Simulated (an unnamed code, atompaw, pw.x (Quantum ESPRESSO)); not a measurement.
# From atom to crystal: PAW (atompaw) potential for Hf (Z = 72)

| Property | Result |
| --- | --- |
| Element | Hf (Z = 72) |
| Generator | atompaw 4.2.0.5 |
| Type | PAW |
| Functional | PBEsol |
| Relativity | scalar-relativistic |
| Frozen core | [Kr] 4d10 4f14 |
| Valence charge | 12 |
| Reference configuration | 5s2 5p6 5d2 6s2 6p0 |
| Partial waves | 5s (bound): rc 1.45 bohr; 6s (bound): rc 2.70 bohr; 5p (bound): rc 2.35 bohr; 6p (bound, empty): rc 2.70 bohr; 5d (bound): rc 2.70 bohr; 5d channel at 10.09 Ry: rc 2.70 bohr |
| Local potential | bessel scheme, radius 2.00 bohr |
| Core correction | smooth core density matched at 1.40 bohr |
| Augmentation charge | sinc compensation charge, radius 2.25 bohr; PAW radius 2.70 bohr; waves and projectors: custom rrkj gramschmidtortho |

Atomic tests: cutoffs needed: 21 Ry and 30 Ry (the cutoffs (Ry, on a coarse ladder) from which the occupation-weighted sum of valence levels, in a spherical-Bessel basis at the reference potential, stays within 10 and 1 mRy of its value at 400 Ry); ghost test: no extra level below or beside the all-electron valence levels (s, p, d, f tested) (spherical-Bessel basis up to 400 Ry, 20 bohr box); lowest eigenvalue of the overlap operator: 0.24 (d channel).

Crystal test: bcc Hf in pw.x 7.5, no spin, 13³ k-points, Fermi–Dirac smearing 0.01 Ry, cutoffs 40/400 Ry. The reference is all-electron LAPW (unnamed code) with the same functional, mesh and smearing; V0 and B0 come from Birch–Murnaghan fits to the pressures at five volumes. Errors are pseudo minus all-electron; Δ is the rms difference of the E(V) curves that follow from these fits, minima aligned, over ±6 % about the mean V0. Mesh and smearing are coarse, so the numbers serve the comparison and aren't converged zero-temperature values; the lattice is a test structure that the element need not adopt.

All-electron: a0 = 3.497 Å (V0 = 21.39 Å³/atom), B0 = 103.7 GPa.

Task: How far does the potential miss the all-electron equation of state?

Result: mean pressure error (GPa): -1.75; a0 (Å): 3.478; a0 error (%): -0.57; B0 error (%): -0.3; Δ (meV/atom): 8.2. This is a poor potential for the solid.

```json
{"V (Å³/atom)": "20.302", "P all-electron (GPa)": "5.88", "P pseudo (GPa)": "3.83"}
{"V (Å³/atom)": "20.836", "P all-electron (GPa)": "2.84", "P pseudo (GPa)": "0.95"}
{"V (Å³/atom)": "21.370", "P all-electron (GPa)": "0.10", "P pseudo (GPa)": "-1.62"}
{"V (Å³/atom)": "21.904", "P all-electron (GPa)": "-2.37", "P pseudo (GPa)": "-3.97"}
{"V (Å³/atom)": "22.439", "P all-electron (GPa)": "-4.60", "P pseudo (GPa)": "-6.11"}
```

Task: At the middle volume, how do free energy and pressure move when the wave cutoff is lowered (ecutrho held at 400 Ry)?

Result:

```
cutoff (Ry)  shift of F (meV/atom)  shift of P (GPa)
         18                 +419.1            -12.15
         24                  +49.9             -2.18
         32                   +4.2             -0.07
```

Input at the middle volume:

```
&control
  calculation='scf', prefix='x', pseudo_dir='./', outdir='./tmp', tstress=.true., disk_io='none'
/
&system
  ibrav=0, nat=1, ntyp=1, ecutwfc=40, ecutrho=400, nbnd=14,
  occupations='smearing', smearing='fd', degauss=0.01
/
&electrons
  conv_thr=1e-09, mixing_beta=0.4, electron_maxstep=70
/
ATOMIC_SPECIES
Hf 1.0 Hf.UPF
CELL_PARAMETERS angstrom
  -1.74816133 1.74816133 1.74816133
  1.74816133 -1.74816133 1.74816133
  1.74816133 1.74816133 -1.74816133
ATOMIC_POSITIONS crystal
Hf 0.0000 0.0000 0.0000
K_POINTS automatic
13 13 13 0 0 0
```

```bash
pw.x < Hf.scf.in > Hf.scf.out
```

Lines of the output:

```
Message from routine setup:
     using ibrav=0 with symmetry is DISCOURAGED, use correct ibrav instead
     lattice parameter (alat)  =       5.7219  a.u.
     unit-cell volume          =     144.2119 (a.u.)^3
     number of electrons       =        12.00
     number of Kohn-Sham states=           14
     kinetic-energy cutoff     =      40.0000  Ry
     charge density cutoff     =     400.0000  Ry
     scf convergence threshold =      1.0E-09
     Exchange-correlation= SLA PW PSX PSC
     number of k points=    84  Fermi-Dirac smearing, width (Ry)=  0.0100
     iteration #  1     ecut=    40.00 Ry     beta= 0.40
     total energy              =    -687.12930077 Ry
     estimated scf accuracy    <       0.03040566 Ry
     iteration #  2     ecut=    40.00 Ry     beta= 0.40
     total energy              =    -687.12962876 Ry
     estimated scf accuracy    <       0.00340803 Ry
     iteration #  3     ecut=    40.00 Ry     beta= 0.40
     total energy              =    -687.13054156 Ry
     estimated scf accuracy    <       0.00012586 Ry
     iteration #  4     ecut=    40.00 Ry     beta= 0.40
     total energy              =    -687.13054597 Ry
     estimated scf accuracy    <       0.00000154 Ry
     iteration #  5     ecut=    40.00 Ry     beta= 0.40
     total energy              =    -687.13054649 Ry
     estimated scf accuracy    <       0.00000005 Ry
     iteration #  6     ecut=    40.00 Ry     beta= 0.40
     total energy              =    -687.13054650 Ry
     estimated scf accuracy    <          1.6E-09 Ry
     iteration #  7     ecut=    40.00 Ry     beta= 0.40
     the Fermi energy is    14.4641 ev
!    total energy              =    -687.13054650 Ry
     estimated scf accuracy    <          9.0E-10 Ry
     smearing contrib. (-TS)   =      -0.00821888 Ry
     The total energy is F=E-TS. E is the sum of the following terms:
     one-electron contribution =     -14.41983944 Ry
     hartree contribution      =      16.11989400 Ry
     xc contribution           =     -20.15964780 Ry
     ewald contribution        =     -79.31622494 Ry
     one-center paw contrib.   =    -589.34650945 Ry
     convergence has been achieved in   7 iterations
          total   stress  (Ry/bohr**3)                   (kbar)     P=      -16.19
     Message from routine punch:
     Nothing written, as per user request (disk_io='none')
```

The run at the middle volume (84 k-points, 7 iterations) took about 14 s on one core of a shared host (Intel(R) Xeon(R) Platinum 8259CL CPU @ 2.50GHz, 96 threads, 755 GiB, load 16).
